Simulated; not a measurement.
Elements on the sites of an ideal fluorite lattice, at a guessed lattice constant:

```xyz
17
Lattice="4.8559 2.4280 -2.4280 2.4280 4.8559 2.4280 4.8559 -2.4280 2.4280" Properties=species:S:1:pos:R:3 pbc="T T T"
O     6.0699    1.2140    1.2140
O     8.4979    3.6419    1.2140
O     6.0699    3.6419   -1.2140
O     3.6419    3.6419    1.2140
O     3.6419    1.2140   -1.2140
O     6.0699    3.6419    3.6419
O     8.4978    1.2140    1.2140
O     6.0699    1.2140   -1.2140
O     3.6419    1.2140    1.2140
O     6.0699    3.6419    1.2140
O     6.0699    1.2140    3.6419
Si    4.8559    2.4280    2.4280
Zr    0.0000    0.0000    0.0000
Hf    2.4279    2.4279    0.0000
Hf    4.8559    4.8559    0.0000
Bi    4.8559    0.0000    0.0000
Bi    7.2838    2.4279    0.0000
```

Cell and atoms were relaxed without symmetry on coarser meshes and computed once more. The calculation used DFT PBE, scalar-relativistic, plane waves, PAW.

Settings: cutoff 420 eV, Γ-centred mesh 5×4×4 on the computed 17-atom cell, Gaussian smearing of 0.02 eV; no spin polarisation.

The relaxation ran on 2×2×2 (shifted) and then 4×3×3 k points with a smearing of 0.1 eV, from sites shaken by 0.02 Å.

Question: What does the relaxation give?

Answer: A volume of 13.26 Å³/atom and a gap on the mesh of 2.90 eV. It lies 2.60 eV/atom below the elements' standard states (static lattices, no corrections for gases). The atoms leave their sites by 0.70 Å (root mean square) and 1.89 Å at most, and the cell stretches by up to 7.8 % at fixed volume, so the lattice hasn't survived.

```yaml
crystal:
  lattice:
    - [5.32836, 2.35993, -2.26872]
    - [2.73721, 5.23614, 2.93107]
    - [5.73260, -2.66679, 2.77034]
  atoms:
    - { symbol: O, position: [0.47581, 0.24478, 0.68751] }
    - { symbol: O, position: [0.91928, 0.64688, 0.66184] }
    - { symbol: O, position: [0.96128, 0.29738, 0.10219] }
    - { symbol: O, position: [0.38228, 0.87301, 0.90691] }
    - { symbol: O, position: [0.60028, 0.99184, 0.09868] }
    - { symbol: O, position: [0.07123, 0.04921, 0.67290] }
    - { symbol: O, position: [0.63476, 0.39209, 0.92147] }
    - { symbol: O, position: [0.96587, 0.89023, 0.31892] }
    - { symbol: O, position: [0.21474, 0.40066, 0.32728] }
    - { symbol: O, position: [0.43837, 0.64329, 0.34267] }
    - { symbol: O, position: [0.05634, 0.65091, 0.98142] }
    - { symbol: Si, position: [0.14864, 0.64662, 0.42002] }
    - { symbol: Zr, position: [0.95847, 0.00631, 0.01036] }
    - { symbol: Hf, position: [0.31398, 0.30598, 0.01832] }
    - { symbol: Hf, position: [0.70510, 0.64827, 0.01543] }
    - { symbol: Bi, position: [0.50106, 0.96045, 0.56294] }
    - { symbol: Bi, position: [0.80044, 0.35233, 0.56535] }
```

Spin-orbit coupling is left out, which matters for the bands of heavy elements. The gap is read on a mesh, which can miss the band edges, so it can be too wide.

Cost: 2 runs of about 15 core-minutes in all (earlier runs that led there not counted), on Intel Xeon Platinum 8175M (Skylake/Cascade Lake) (shared hosts).